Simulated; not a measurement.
Structure optimisation: gallium, hcp

All numbers below come from an electronic-structure code, DFT, PBE, plane waves (420 eV) with PAW, scalar-relativistic.

k-point mesh 12×12×7, Fermi-Dirac smearing 0.1 eV, no spin polarisation. Cell and atoms relax.

Starting structure:

```yaml
crystal:
  lattice:
    - [3.0261186087, 0.0, 0.0]
    - [-1.5130593044, 2.62069559, 0.0]
    - [0.0, 0.0, 4.941651688]
  atoms:
    - { symbol: Ga, position: [0.3333333333, 0.6666666667, 0.25] }
    - { symbol: Ga, position: [0.6666666667, 0.3333333333, 0.75] }
hamiltonian:
  xc: pbe
  pseudopotentials:
    kind: paw
    paw:
      Ga: "pseudopotentials/Ga.paw"
basis:
  ecutwfc: 420
  fft_grid_basis: typed
kpoints:
  mp_grid: { grid: [12, 12, 7], shift: [0, 0, 0] }
magnetization:
  spin_polarized: false
scf:
  occupations: { method: fermi_dirac, width: 0.1 }
relax:
  max_steps: 60
  f_tol: 0.01
  cell: {}
```

The pressure at the start is -1.2 GPa. By how much does the volume change?

From 19.59 to 19.09 Å³ per atom, -2.6 %. The final cell has a = 3.034 Å, c = 4.789 Å (c/a = 1.578).

How much energy does the relaxation gain?

3.9 meV per atom.

Cost: the PBE relaxation behind this (2 atoms in its input) needed 16 s (wall time) on one thread of Intel Xeon Platinum 8259CL (Skylake/Cascade Lake). The command was `dft run input.yaml --threads 1 --pin off --max-ram 3584MiB --backend cpu --events-out ev --progress --plain --runs-dir out`. The host was shared, so the time is rough. The program was a development build.
